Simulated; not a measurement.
# Migration: Zn started in the widest void in zincblende AlN, 65 atoms, charge +2

Level of theory: DFT, PBEsol, PAW, plane waves.

Command:

```sh
dft run in.yaml --threads 8 --pin off --max-ram 118750MiB --runs-dir r --events-out ev --progress --plain --backend cuda --devices 0, --max-vram 170GiB
```

The input less its lattice and atoms:

```yaml
crystal:
  symmetry: { detect: false }
kpoints:
  mp_grid: { grid: [1, 1, 1], shift: [0.25, 0.25, 0.25] }
hamiltonian:
  xc: pbesol
total_charge: 2
scf:
  occupations: { method: fermi_dirac, width: 0.01 }
neb:
  images: 5
  f_tol: 0.06
  max_iterations: 90
  relax_end_points: true
```

First end, relaxed:

```xyz
65
Lattice="8.7554 0.0000 0.0000 0.0000 8.7554 0.0000 0.0000 0.0000 8.7554" Properties=species:S:1:pos:R:3 pbc="T T T"
Al    8.7494    8.7505    8.7528
Al    8.7201    8.7204    4.3799
Al    8.7201    4.3774    8.7227
Al    8.7511    4.3910    4.3933
Al    4.3770    8.7208    8.7229
Al    4.3898    8.7522    4.3934
Al    4.3898    4.3909    8.7548
Al    4.5430    4.5424    4.5448
Al    2.1726    2.1735    8.7532
Al    2.0259    2.0271    4.5342
Al    2.1861    6.5997    8.7232
Al    2.1744    6.5689    4.3936
Al    6.5986    2.1871    8.7235
Al    6.5684    2.1749    4.3934
Al    6.5689    6.5697    8.7541
Al    6.6013    6.6024    4.3811
Al    2.1726    8.7506    2.1758
Al    2.1860    8.7210    6.6020
Al    2.0255    4.5325    2.0292
Al    2.1746    4.3910    6.5712
Al    6.5987    8.7210    2.1891
Al    6.5689    8.7521    6.5722
Al    6.5684    4.3912    2.1775
Al    6.6012    4.3785    6.6046
Al    8.7498    2.1736    2.1758
Al    8.7203    2.1868    6.6018
Al    8.7201    6.5996    2.1890
Al    8.7511    6.5697    6.5721
Al    4.5309    2.0264    2.0295
Al    4.3900    2.1754    6.5714
Al    4.3903    6.5693    2.1776
Al    4.3779    6.6020    6.6045
N     1.0916    1.0927    1.0951
N     1.0081    1.0086    5.5604
N     1.0078    5.5582    1.0107
N     1.0931    5.4748    5.4772
N     5.5574    1.0088    1.0110
N     5.4739    1.0939    5.4772
N     5.4741    5.4750    1.0963
N     5.5641    5.5648    5.5671
N     3.2818    3.2830    1.1349
N     3.2852    3.2861    5.4378
N     3.2839    7.6618    1.1002
N     3.2841    7.6622    5.4732
N     7.6610    3.2848    1.1002
N     7.6615    3.2848    5.4729
N     7.6606    7.6618    1.0894
N     7.6623    7.6632    5.4848
N     3.2820    1.1322    3.2853
N     3.2837    1.0981    7.6640
N     3.2851    5.4359    3.2882
N     3.2841    5.4706    7.6648
N     7.6609    1.0978    3.2869
N     7.6607    1.0875    7.6641
N     7.6615    5.4708    3.2873
N     7.6622    5.4822    7.6652
N     1.1311    3.2831    3.2852
N     1.0974    3.2845    7.6637
N     1.0973    7.6613    3.2868
N     1.0864    7.6617    7.6640
N     5.4353    3.2857    3.2880
N     5.4694    3.2850    7.6648
N     5.4697    7.6626    3.2873
N     5.4816    7.6630    7.6652
Zn    3.2880    3.2898    3.2914
```

The last end differs by the jump below and was relaxed too.

Atom 65 (Zn) jumps. The converged band:

```tsv
image	path length (Å)	energy (eV)	x of the mover (Å)	y (Å)	z (Å)
0	0.00	0.000	3.288	3.290	3.291
1	0.37	0.108	3.440	3.441	3.137
2	0.74	0.221	3.620	3.621	2.954
3	1.11	0.014	3.824	3.825	2.747
4	1.49	-0.597	4.030	4.031	2.538
5	1.87	-1.315	4.224	4.225	2.342
6	2.25	-1.606	4.374	4.375	2.190
```

Highest image (2):

```
Al N Zn
1.0
     8.75544    0.00000    0.00000
     0.00000    8.75544    0.00000
     0.00000    0.00000    8.75544
Al N Zn
32 32 1
Direct
  0.99945 0.99954 0.99834
  0.00043 0.00052 0.50034
  0.99479 0.49992 0.99466
  0.99788 0.50124 0.50276
  0.49983 0.99489 0.99467
  0.50114 0.99797 0.50276
  0.50081 0.50090 0.99853
  0.51454 0.51459 0.53730
  0.24596 0.24606 0.99886
  0.24637 0.24646 0.50357
  0.24943 0.75464 0.99548
  0.24629 0.75102 0.50388
  0.75454 0.24954 0.99548
  0.75093 0.24638 0.50389
  0.74967 0.74977 0.00050
  0.75481 0.75491 0.50066
  0.24713 0.99776 0.24877
  0.24958 0.00045 0.74963
  0.21304 0.51316 0.23564
  0.24741 0.50130 0.75216
  0.75521 0.99504 0.25015
  0.75166 0.99976 0.75044
  0.75169 0.50103 0.24934
  0.75547 0.50007 0.75544
  0.99766 0.24723 0.24877
  0.00035 0.24968 0.74963
  0.99494 0.75531 0.25015
  0.99966 0.75176 0.75044
  0.51305 0.21315 0.23565
  0.50121 0.24750 0.75216
  0.50093 0.75178 0.24934
  0.49996 0.75558 0.75544
  0.12361 0.12371 0.12577
  0.12537 0.12546 0.62501
  0.11246 0.63692 0.11330
  0.12379 0.62455 0.62663
  0.63682 0.11256 0.11330
  0.62446 0.12388 0.62663
  0.62369 0.62378 0.12673
  0.63756 0.63766 0.63852
  0.37249 0.37259 0.12465
  0.37666 0.37675 0.62562
  0.37504 0.87526 0.12497
  0.37494 0.87455 0.62571
  0.87516 0.37514 0.12497
  0.87446 0.37505 0.62571
  0.87498 0.87508 0.12334
  0.87766 0.87776 0.62530
  0.37619 0.12460 0.37385
  0.37492 0.12487 0.87584
  0.37329 0.62601 0.37802
  0.37506 0.62546 0.87532
  0.87438 0.12489 0.37555
  0.87748 0.12526 0.87289
  0.87527 0.62552 0.37551
  0.87510 0.62737 0.87548
  0.12451 0.37629 0.37385
  0.12477 0.37502 0.87584
  0.12480 0.87448 0.37555
  0.12516 0.87758 0.87287
  0.62591 0.37339 0.37803
  0.62536 0.37516 0.87532
  0.62543 0.87538 0.37551
  0.62727 0.87520 0.87548
  0.41345 0.41356 0.33741
```

**Question.** What are the barriers forward and back?

**Answer.** 0.221 eV forward and 1.827 eV back, at the single k point (¼, ¼, ¼) without its symmetry partners and without charge corrections. The two differ because the ends are different sites or relaxed into different distortions; from the lower end the barrier is the larger one. The one k point singles out an axis, so the ends can be distorted along it and jumps that symmetry makes equal can differ. The highest image climbed; that it is a first-order saddle isn't proved.

Time: 17 s of wall time on one NVIDIA GB200 with 8 processor threads, on a host shared with other runs; peak host memory 2.1 GiB.
